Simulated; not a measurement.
Relaxing cobalt (simple cubic)

These are results of DFT, revPBE, plane waves (420 eV) with PAW, scalar-relativistic, not measurements. (PAW data from PBE, frozen cores regenerated.)

k-point mesh 14×14×14, Fermi-Dirac smearing 0.05 eV, starting moments 1.70 μB. Cell and atoms relax.

Starting structure:

```
Co
1.0
     2.28685    0.00000    0.00000
     0.00000    2.28685    0.00000
     0.00000    0.00000    2.28685
Co
1
Direct
  0.00000 0.00000 0.00000
```

Q: What cell does the relaxation end in?

A: Pm-3m (spin ignored) with a = 2.359 Å; 13.12 Å³ per atom against 11.96 at the start (9.7 %).

Q: How much energy does the relaxation gain?

A: 51.3 meV per atom.

Path of the relaxation (the plane waves are chosen anew near the end, which can shift the energy a little):

```json
{"step": "0", "E − E(final) (meV/atom)": "51.28", "V (Å³/atom)": "11.959", "P (GPa)": "14.87", "max force (eV/Å)": "0.000"}
{"step": "1", "E − E(final) (meV/atom)": "15.78", "V (Å³/atom)": "12.471", "P (GPa)": "7.71", "max force (eV/Å)": "0.000"}
{"step": "2", "E − E(final) (meV/atom)": "1.80", "V (Å³/atom)": "13.074", "P (GPa)": "0.21", "max force (eV/Å)": "0.000"}
{"step": "3", "E − E(final) (meV/atom)": "1.81", "V (Å³/atom)": "13.092", "P (GPa)": "0.01", "max force (eV/Å)": "0.000"}
{"step": "4", "E − E(final) (meV/atom)": "0.04", "V (Å³/atom)": "13.092", "P (GPa)": "0.31", "max force (eV/Å)": "0.000"}
{"step": "5", "E − E(final) (meV/atom)": "0.04", "V (Å³/atom)": "13.119", "P (GPa)": "0.02", "max force (eV/Å)": "0.000"}
{"step": "6", "E − E(final) (meV/atom)": "0.00", "V (Å³/atom)": "13.119", "P (GPa)": "0.01", "max force (eV/Å)": "0.000"}
```

Q: Which magnetic state does it end in?

A: ferromagnetic, net 1.89 μB per atom; moments 1.92 μB.

Run time: the revPBE relaxation behind this took 14 s (wall time) on 2 threads of Arm Neoverse V1. The host was shared, and the program was a development build.
